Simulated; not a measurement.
**All-electron runs on BaO2**

The cell: BaO2 in a typed cell, space group I4/mmm, 3 atoms, 17.30 Å³ an atom.

```
CELL_PARAMETERS angstrom
-1.93500 1.93500 3.46500
1.93500 -1.93500 3.46500
1.93500 1.93500 -3.46500
ATOMIC_POSITIONS crystal
Ba 0.00000 0.00000 0.00000
O 0.38961 0.38961 0.00000
O 0.61039 0.61039 0.00000
```

Method: PBE, scalar-relativistic, point nuclei, basis target 0.25 meV an atom; all-electron LAPW (development build of 0.2). Sampling: 6×6×6 Γ-centred k-points, fixed occupations. No spin polarisation. The k mesh is on the coarse side. Atoms are numbered as listed.

What forces and stress does this run give?


Forces in eV/Å:
```
Ba1  0.000  0.000  0.000
O2   0.000  0.000  0.762
O3   0.000  0.000 -0.762
```

Stress tensor (GPa, compression positive), pressure -2.18 GPa:
```
-1.44  0.00  0.00
 0.00 -1.44  0.00
 0.00  0.00 -3.66
```

Switch to Dirac core shells (Ba 2p 3d 3p), geometry and mesh held. What moves?

The pressure stays at -2.18 GPa, and the forces stay within 0.001 eV/Å.

Cost: of two timed runs behind this (PBE single point; inputs of 3 atoms), the shorter took 31 s of wall time and the longer 36 s, on one thread (processor not recorded). Launch command: `dft run in.yaml --backend cpu --pin off --plain --threads 1 --events-out e.ndjson --runs-dir o`. The hosts were shared, so the times are rough.
